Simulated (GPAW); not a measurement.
Crystal: GaF.

```
Ga F
1.0
     0.00000    2.57696    2.57696
     2.57696    0.00000    2.57696
     2.57696    2.57696    0.00000
Ga F
1 1
Direct
  0.25000 0.25000 0.25000
  0.00000 0.00000 0.00000
```

The cell was built by a generator and needn't be a form met in nature.

```yaml
Program: GPAW 26.7.0
Task: relaxation of cell and atoms
Functional: RPBE
Dispersion: D4
Potentials_or_basis: the program's PAW data sets (release 1.2.1) made for this functional
Cutoff: 800 eV
Basis: pw
k_mesh: 9 × 9 × 9
Occupations: fermi-dirac, width 0.05 eV
Spin: no spin polarisation
```

At the start: pressure 12.2 GPa; volume 17.11 Å³/atom.

Problem. Where does the relaxation end?

Solution. Over 14 steps the energy falls by 320.9 meV/atom and the volume is 22.10 Å³/atom (+29.1 %); space group F-43m (No. 216, to 0.05 Å).

The path:
```tsv
step	energy change (eV)	largest force (eV/Å)	pressure (GPa)	volume (Å³)
1	0.0000	0.0000	12.21	34.23
2	-0.0526	0.0000	10.89	34.90
3	-0.1409	0.0000	8.83	36.23
4	-0.2543	0.0000	9.21	38.18
5	-0.5033	0.0000	15.33	40.90
6	-0.6418	0.0000	-1.23	45.12
7	-0.6419	0.0000	-1.21	45.09
8	-0.6422	0.0000	-1.15	45.03
9	-0.6423	0.0000	-1.07	44.94
10	-0.6426	0.0000	-0.96	44.83
11	-0.6427	0.0000	-0.81	44.70
12	-0.6427	0.0000	-0.63	44.55
13	-0.6426	0.0000	-0.41	44.38
14	-0.6419	0.0000	-0.12	44.19
```

Final structure:
```
CELL_PARAMETERS angstrom
0.00000 2.80607 2.80607
2.80607 0.00000 2.80607
2.80607 2.80607 0.00000
ATOMIC_POSITIONS crystal
Ga 0.25000 0.25000 0.25000
F 0.00000 0.00000 0.00000
```

Caveat: the data sets keep Ga 3d, Li 1s and Be 1s frozen, and some such compounds lay over 1.5 % in volume off other programs; the real-space grid changes only in steps as the cell moves; the volume moved by over 15 % at a fixed basis, so the end points are rough.

Cost: the RPBE+D4 cell relaxation behind this (2 atoms in its input) took 7.3 min on one thread of Arm Neoverse V2. The host was shared with other jobs.
